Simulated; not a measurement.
**Relaxing TaBe₃**

All numbers below come from an electronic-structure code, DFT PBE, scalar-relativistic, plane waves, PAW.

TaBe₃ was placed on the Cu3Au (L1_2) structure type (Pm-3m, No. 221), with Ta in place of Au, Be in place of Cu, at a guessed volume.

Input of the last, converged step (default PAW datasets):

```yaml
crystal:
  lattice:
    - [3.5357637074, 0.0, 0.0]
    - [0.0, 3.5357637074, 0.0]
    - [0.0, 0.0, 3.5357637074]
  atoms:
    - { symbol: Ta, position: [0.0, 0.0, 0.0] }
    - { symbol: Be, position: [0.0, 0.5, 0.5] }
    - { symbol: Be, position: [0.5, 0.0, 0.5] }
    - { symbol: Be, position: [0.5, 0.5, 0.0] }
basis:
  ecutwfc: 420
kpoints:
  mp_grid: { grid: [14, 14, 14] }
hamiltonian:
  xc: pbe
scf:
  occupations: { method: gaussian, width: 0.1 }
output:
  forces: true
  stress: true
  eigenvalues: true
relax:
  adjacent_minimum: "off"
  f_tol: 0.01
  max_steps: 80
  cell: { stress_tol: 0.05 }
```

Launched as:

```bash
dft run input.yaml --threads 1 --pin off --max-ram 2560MiB --backend cpu --events-out ev --progress --plain --runs-dir out
```

Time: 18 s on 1 thread of Arm Neoverse V2, on a shared host, peak memory 0.35 GiB.

End of the output:

```
SCF converged after 5 iterations
Free energy (F): -10210.860182 eV
Harris-Foulkes:  -10210.860182 eV  (|F-HF|=1.82e-12)
Internal energy: -10210.853853 eV  (E = F + TS)
E sigma→0 (E₀):  -10210.857018 eV
Entropy (-TS):   -0.006329 eV (-1.582 meV/atom)
Fermi energy:    11.004329 eV
--- Per-component energies (eV) ---
  E_band       = -155.469124
  E_kinetic    = 425.844473
  E_local      = -879.120588  (includes V_loc(G=0)·N_el)
  E_nonlocal   = 29.218371
  E_hartree    = 326.081211
  E_xc         = -277.002381
  E_vxc        = -265.411507  (∫ρ·V_xc dr)
  E_paw        = -8575.887774  (= ΣΔE_a)
  E_vpaw       = -118.162396  (= ΣTr[D̂ρ^β])
  E_aug_tail   = 0.000114  (compensation charges beyond the density's cutoff)
  E_ewald      = -1259.987279
  E_smearing   = -0.006329  (= −TS)
  E_closure    = 0.000000  (closes the sum)
  Σ components = -10210.860182   (vs F -10210.860182, Δ=0.00e0)
--- Forces (eV/Å), atoms counted from 1 ---
  atom   1  Ta     0.00000000     0.00000000     0.00000000
  atom   2  Be     0.00000000     0.00000000     0.00000000
  atom   3  Be     0.00000000     0.00000000     0.00000000
  atom   4  Be     0.00000000     0.00000000     0.00000000
  max |Σ_I F_I| component: 2.24e-30 eV/Å
--- Stress (GPa, compression-positive) ---
       -0.000947       0.000000       0.000000
        0.000000      -0.000947       0.000000
        0.000000       0.000000      -0.000947
  P = ⅓ Tr σ = -0.0009 GPa (-0.009 kbar)
--- Relaxed structure (3 steps of the walk, 3 accepted, 1 SCFs on fresh bases) ---
  F+E_penalty+E_count = -10210.86018236 eV   max|allowed force component| = 8.217e-31 eV/Å   (the final SCF, on the basis selected at the relaxed cell)
  cell:  # Å, volume = 44.1251 Å³
    - [3.533690, 0.000000, 0.000000]
    - [0.000000, 3.533690, 0.0]
    - [0.000000, 0.0, 3.533690]
  atoms:
    - { symbol: Ta, position: [0.000000, 0.000000, 0.000000] }
    - { symbol: Be, position: [0.000000, 0.500000, 0.500000] }
    - { symbol: Be, position: [0.500000, 0.000000, 0.500000] }
    - { symbol: Be, position: [0.500000, 0.500000, 0.000000] }
```

Total energies depend on the potentials used, so only differences within one code and one set of settings carry meaning.

The result has space group Pm-3m (No. 221). Ta has 12 Be at 2.50 Å; Be is coordinated by 4 Ta at 2.50 Å and 8 Be at 2.50 Å.

Against the elements it lies at -0.08 eV/atom. The zero of energy is the elements' standard structures at the same level; no fitted shifts are applied.

For metals, differences of a few meV/atom aren't resolved. Spin–orbit coupling is left out.

Symmetry constrained the relaxation, so the result can be a saddle point.